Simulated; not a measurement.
Input

```yaml
crystal:
  lattice:
    - [0.0, 2.5224401523, 2.5224401523]
    - [2.5224401523, 0.0, 2.5224401523]
    - [2.5224401523, 2.5224401523, 0.0]
  atoms:
    - { symbol: Fe, position: [0.125, 0.125, 0.125], spin: 2.499 }
    - { symbol: Fe, position: [0.875, 0.875, 0.875], spin: -0.85 }
hamiltonian:
  xc: r2scan
  pseudopotentials:
    kind: paw
    paw:
      Fe: "pseudopotentials/Fe.paw"
basis:
  ecutwfc: 500
  fft_grid_basis: typed
kpoints:
  mp_grid: { grid: [6, 6, 6], shift: [0, 0, 0] }
magnetization:
  spin_polarized: true
scf:
  occupations: { method: fermi_dirac, width: 0.1 }
```

Terminal output

```
Engine: dft, aarch64-unknown-linux-gnu
Pseudopotentials: kind: paw
Pseudopotential: Fe, paw, valence charge 16, recommended cutoff 500 eV (meta_gga) 
Functional definition: r2SCAN
  parameter k0 = 0.174
  parameter k1 = 0.065
  parameter a1 = 4.9479
  exchange = r2scan_x(k0 = k0, k1 = k1, a1 = a1)
  correlation = r2scan_c
Crystal: 2 atoms, lattice volume = 32.099 Å³
Basis set: ecut = 500 eV, 869 PW (Γ), exchange–correlation on 108×108×108 points (64 copies of the dense FFT grid, shifted against one another)
Bands: 22, of which v1, the nominal top of the filled ones, is band 16 counted from 1 (15 counted from 0)
Symmetry: 24 space group operations
Space group: F-43m (ITA 216), of the structure as read, at distance tolerance 3.2e-5 Å
Magnetic group: BNS 216.74 (UNI 1576), of the structure as read, at distance tolerance 3.2e-5 Å
k-points: 16 of 216 (time reversal used)
Non-local potential: Fe, projectors of the file, l = 0: 3, l = 1: 2, l = 2: 3, l = 3: 1
PAW form: soft (Blöchl's): semilocal exchange-correlation on the pseudo side does not see the compensation charge
PAW frozen core: Fe, regenerated for the run's functional (the file was generated under x = pbe(κ = 0.804, μ = 0.2195149727645171), c = pbe(β = 0.06672455060314922))
PAW one-centre angular grid: Fe, 590 points (default); XC on 160 Gauss nodes
Initial density: superposition of atomic densities (chi_scale 0.1, normalization cell)
Starting moments: Σ|m| = 3.349 μB on 2 of 2 sites
Initial wavefunctions: pseudopotential atomic-orbital guess
Functional: x = r2scan, c = r2scan; τ floored in thin density (d = 2e-4 eV/Å³)
iter 1 solved again at ethr=2.26e-3 eV; its pass at ethr=3.10e-3 eV (dr2=7.22e-1 eV) is discarded
SCF iter   1: F=—  HF=-8966.424702 eV  |F-HF|=—  |Δ(HF+E_count)|=         —  Δρ=4.10e-2 (↑4.10e-2 ↓4.02e-2)  dr2=9.69e-1  dr2_τ=1.44e-2  dr2_m=5.88e-2  M=1.413 μB ∫|m|=3.373 μB  β_m=1.00  ethr=2.26e-3  ⟨swp⟩=2.1  Hψ=4162  notcnv=0
Mixer restart at iter 1: flushing history
spin=Collinear: Kerker preconditioning applied to the charge; magnetization (m = ρ↑ − ρ↓) channel mixes plain (no charge-response kernel on spin).
SCF iter   2: F=—  HF=-8966.297828 eV  |F-HF|=—  |Δ(HF+E_count)|=   1.27e-1  Δρ=1.75e-2 (↑1.43e-2 ↓1.75e-2)  dr2=2.44e-1  dr2_τ=5.71e-3  dr2_m=8.37e-3  M=1.361 μB ∫|m|=3.450 μB  β_m=1.00  ethr=2.26e-3  ⟨swp⟩=2.9  Hψ=1444  notcnv=0  κ⁻¹=1.0e0(r=1)
...
SCF iter  18: F=—  HF=-8967.958696 eV  |F-HF|=—  |Δ(HF+E_count)|=   1.12e-3  Δρ=3.37e-4 (↑3.13e-4 ↓3.37e-4)  dr2=1.59e-5  dr2_τ=3.60e-7  dr2_m=2.10e-5  M=1.114 μB ∫|m|=3.866 μB  β_m=1.00  ethr=2.80e-7  ⟨swp⟩=3.1  Hψ=1496  notcnv=0  κ⁻¹=4.2e-4(r=8)
SCF iter  19: F=—  HF=-8967.958851 eV  |F-HF|=—  |Δ(HF+E_count)|=   1.55e-4  Δρ=4.26e-4 (↑4.25e-4 ↓4.26e-4)  dr2=7.81e-6  dr2_τ=6.68e-7  dr2_m=4.68e-5  M=1.129 μB ∫|m|=3.865 μB  β_m=1.00  ethr=4.96e-8  ⟨swp⟩=2.2  Hψ=1298  notcnv=0  κ⁻¹=4.6e-4(r=8)
SCF iter  20: F=—  HF=-8967.959062 eV  |F-HF|=—  |Δ(HF+E_count)|=   2.11e-4  Δρ=3.08e-4 (↑3.08e-4 ↓2.21e-4)  dr2=4.92e-6  dr2_τ=3.17e-7  dr2_m=1.70e-5  M=1.182 μB ∫|m|=3.853 μB  β_m=1.00  ethr=2.44e-8  ⟨swp⟩=3.0  Hψ=1518  notcnv=0  κ⁻¹=1.6e-4(r=8)
SCF iter  21: F=—  HF=-8967.959139 eV  |F-HF|=—  |Δ(HF+E_count)|=   7.68e-5  Δρ=1.06e-4 (↑8.85e-5 ↓1.06e-4)  dr2=4.29e-6  dr2_τ=7.39e-8  dr2_m=6.85e-7  M=1.224 μB ∫|m|=3.846 μB  β_m=1.00  ethr=1.54e-8  ⟨swp⟩=3.1  Hψ=1565  notcnv=0  κ⁻¹=1.9e-4(r=8)
SCF iter  22: F=—  HF=-8967.959142 eV  |F-HF|=—  |Δ(HF+E_count)|=   3.41e-6  Δρ=1.82e-4 (↑1.82e-4 ↓1.12e-4)  dr2=2.45e-6  dr2_τ=1.19e-7  dr2_m=5.58e-6  M=1.219 μB ∫|m|=3.849 μB  β_m=1.00  ethr=1.34e-8  ⟨swp⟩=2.0  Hψ=1248  notcnv=0  κ⁻¹=1.6e-4(r=8)
SCF iter  23: F=—  HF=-8967.959159 eV  |F-HF|=—  |Δ(HF+E_count)|=   1.66e-5  Δρ=6.57e-5 (↑6.17e-5 ↓6.57e-5)  dr2=4.95e-7  dr2_τ=1.90e-8  dr2_m=9.12e-7  M=1.242 μB ∫|m|=3.844 μB  β_m=1.00  ethr=7.64e-9  ⟨swp⟩=3.1  Hψ=1495  notcnv=0  κ⁻¹=5.2e-5(r=8)
SCF iter  24: F=—  HF=-8967.959160 eV  |F-HF|=—  |Δ(HF+E_count)|=   8.21e-7  Δρ=1.63e-5 (↑1.63e-5 ↓1.46e-5)  dr2=1.74e-7  dr2_τ=2.95e-9  dr2_m=1.14e-8  M=1.236 μB ∫|m|=3.846 μB  β_m=1.00  ethr=1.55e-9  ⟨swp⟩=2.6  Hψ=1385  notcnv=0  κ⁻¹=6.0e-5(r=8)
SCF iter  25: F=—  HF=-8967.959160 eV  |F-HF|=—  |Δ(HF+E_count)|=   2.67e-7  Δρ=1.04e-5 (↑1.01e-5 ↓1.04e-5)  dr2=7.10e-8  dr2_τ=5.91e-10  dr2_m=9.61e-9  M=1.236 μB ∫|m|=3.845 μB  β_m=1.00  ethr=5.44e-10  ⟨swp⟩=2.0  Hψ=1219  notcnv=0  κ⁻¹=3.2e-5(r=8)
SCF iter  26: F=—  HF=-8967.959160 eV  |F-HF|=—  |Δ(HF+E_count)|=   9.55e-8  Δρ=1.21e-5 (↑1.21e-5 ↓7.80e-6)  dr2=4.16e-8  dr2_τ=4.39e-10  dr2_m=7.27e-9  M=1.240 μB ∫|m|=3.845 μB  β_m=1.00  ethr=2.22e-10  ⟨swp⟩=3.1  Hψ=1518  notcnv=0  κ⁻¹=1.4e-5(r=8)
SCF iter  27: F=—  HF=-8967.959160 eV  |F-HF|=—  |Δ(HF+E_count)|=   2.62e-7  Δρ=1.16e-5 (↑1.16e-5 ↓1.07e-5)  dr2=7.28e-9  dr2_τ=7.08e-10  dr2_m=3.16e-8  M=1.240 μB ∫|m|=3.845 μB  β_m=1.00  ethr=1.30e-10  ⟨swp⟩=2.0  Hψ=1245  notcnv=0  κ⁻¹=1.3e-4(r=8)
SCF iter  28: F=-8967.959160 eV  HF=-8967.959160 eV  |F-HF|=1.23e-8  |Δ(HF+E_count)|=   1.41e-7  Δρ=3.42e-6 (↑2.74e-6 ↓3.42e-6)  dr2=5.66e-9  dr2_τ=9.32e-11  dr2_m=3.62e-10  M=1.238 μB ∫|m|=3.845 μB  ethr=2.27e-11  ⟨swp⟩=2.1  Hψ=2612  notcnv=0
SCF 1 converged in 28 iterations: F = -8967.959160 eV  dr2 = 5.66e-9
this state was not tested for a lower state beside it, because the mixer in use, unlike msr1, does not test its closes by its own steps (another_mixer; see scf.mixing.algorithm and scf.lower_state_search)
SCF converged after 28 iterations
Magnetization: 1.2379 μB (16.6190 up, 15.3810 down)
Absolute magnetization: 3.8450 μB (∫|ρ↑−ρ↓|, with the PAW one-centre terms)
Spin contamination: 1.1439 ħ² per cell (⟨S²⟩ above its minimum at these occupations)
Per-site moments (μB) at R_I (Å): [(2.320713718669584, 0.9011051162097963), (-1.1318831581010314, 0.9011051162097963)]
Free energy (F): -8967.959160 eV
Harris-Foulkes:  -8967.959160 eV  (|F-HF|=1.23e-8)
Internal energy: -8967.860516 eV  (E = F + TS)
E sigma→0 (E₀):  -8967.909838 eV
Entropy (-TS):   -0.098644 eV (-49.322 meV/atom)
Fermi energy:    12.177907 eV
--- Per-component energies (eV) ---
  E_band       = -677.914749
  E_kinetic    = 704.123175
  E_local      = -5523.709770  (includes V_loc(G=0)·N_el)
  E_nonlocal   = 446.688484
  E_hartree    = 2326.511531
  E_xc         = -223.927008
  E_vxc        = -332.984655  (∫ρ·V_xc dr)
  E_paw        = -2760.818930  (= ΣΔE_a)
  E_vpaw       = -649.470232  (= ΣTr[D̂ρ^β])
  E_aug_tail   = 0.000518  (compensation charges beyond the density's cutoff)
  E_vtau       = 24.418462  (kinetic-family band-sum trace: ∫τ·v_τ [+ j·A + Jᵃ·Aᵃ] dr)
  E_ewald      = -3936.149565
  E_core_change = -0.578950  (= ΣΔE_core)
  E_smearing   = -0.098644  (= −TS)
  E_closure    = -0.000000  (closes the sum)
  Σ components = -8967.959160   (vs F -8967.959160, Δ=0.00e0)
```

Command:

```sh
dft run input.yaml --threads 4 --pin off --max-ram 8192MiB --backend cpu --events-out ev --progress --plain --runs-dir out
```

On 4 threads of Arm Neoverse V2 (shared host) this took about 5.3 s of wall time and 19 s of CPU time, with 0.39 GiB at the peak.
